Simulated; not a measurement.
SrCl2 (CdCl2 type) (it has left that coordination), relaxed with r2SCAN+rVV10, was run under altered settings. All numbers are computed, without spin polarisation but where a row says otherwise.

```
CELL_PARAMETERS angstrom
2.45672 1.41839 4.01532
-2.45672 1.41839 4.01532
0.00000 -2.83678 4.01532
ATOMIC_POSITIONS crystal
Sr 0.00000 0.00000 0.00000
Cl 0.24995 0.24995 0.24995
Cl 0.75005 0.75005 0.75005
```

The base run's other keys:
```yaml
kpoints:
  mp_grid: { grid: [4, 4, 4] }
hamiltonian:
  xc: r2scan
scf:
  occupations: { method: fixed }
  n_extra_bands: 4
```

It takes 6 iterations with 2109 plane waves at 500 eV and 13 k points, and leaves a mean stress of +0.74 GPa. The gap over this mesh is 5.983 eV. It ran on 4 threads of Arm Neoverse N1, with other jobs on the host.

Outcomes, with energy and stress as changes against the base:

| setting | outcome | ΔF (meV/atom) | Δ mean stress (GPa) | gap on the mesh (eV) | iterations | wall time |
| --- | --- | --- | --- | --- | --- | --- |
| crystal.symmetry.detect: false | converged | 0.0 | 0.00 | 5.983 | 6 | 6.5 s |
| basis.ecutrho_ratio: 12 | converged | 0.0 | 0.00 | 5.983 | 6 | 5 s |
| hamiltonian.xc: lda (cutoff then 420 eV) | converged | – | -3.23 | 4.922 | 6 | 0.91 s |
| basis.ecutwfc: 750 | converged | -1.0 | 0.00 | 5.983 | 6 | 3.4 s |
| scf.occupations: fermi_dirac 0.05 | converged | 0.0 | 0.00 | 5.983 | 6 | 2.2 s |
| scf.n_extra_bands: 0 | converged | 0.0 | 0.00 | 5.983 | 6 | 2.1 s |
| scf.occupations: methfessel_paxton 0.05 | converged | 0.0 | 0.00 | 5.983 | 6 | 2.3 s |
| scf.occupations: methfessel_paxton 0.5 | converged | 0.0 | 0.00 | 5.983 | 5 | 2.1 s |
| hamiltonian.pseudopotentials: nc (cutoff then 930 eV) | converged | – | -0.03 | 5.987 | 7 | 4.4 s |
| kpoints.mp_grid.grid: [2, 2, 2] | converged | +11.8 | +0.23 | 5.971 | 6 | 1.6 s |
| scf.occupations: cold 0.001 | converged | 0.0 | 0.00 | 5.983 | 5 | 2.1 s |
| scf.mixing.ndim: 1 | converged | 0.0 | 0.00 | 5.983 | 17 | 3.5 s |
| scf.mixing.preconditioner: resta | converged | 0.0 | 0.00 | 5.983 | 6 | 2.3 s |
| scf.mixing.beta: 0.005 | converged | 0.0 | 0.00 | 5.983 | 12 | 2.9 s |

A dash marks a value that wasn't obtained or can't be compared. Stress is positive in compression. The base took 2.2 s.

- hamiltonian.xc: lda. The cutoff follows the functional, from 500 to 420 eV. The mean stress moves by -3.23 GPa and the gap on the mesh by -1.061 eV (to 4.922). It's another functional on the same cell, so totals aren't comparable.
- basis.ecutwfc: 750. 3839 plane waves in place of 2109. The free energy moves by -1.0 meV an atom, the mean stress by 0.00 GPa and the gap on the mesh by 0.000 eV (to 5.983). The base cutoff was converged to that degree.
- kpoints.mp_grid.grid: [2, 2, 2]. The free energy moves by +11.8 meV an atom, the mean stress by +0.23 GPa and the gap on the mesh by -0.012 eV (to 5.971). The mesh is too coarse.

Within 1 meV an atom, 0.1 GPa and 0.005 eV of the base stay: crystal.symmetry.detect: false; basis.ecutrho_ratio: 12; scf.occupations: fermi_dirac 0.05; scf.n_extra_bands: 0; scf.occupations: methfessel_paxton 0.05; scf.occupations: methfessel_paxton 0.5; scf.occupations: cold 0.001; scf.mixing.ndim: 1; scf.mixing.preconditioner: resta; scf.mixing.beta: 0.005.

The runs are scalar-relativistic, without spin-orbit coupling.
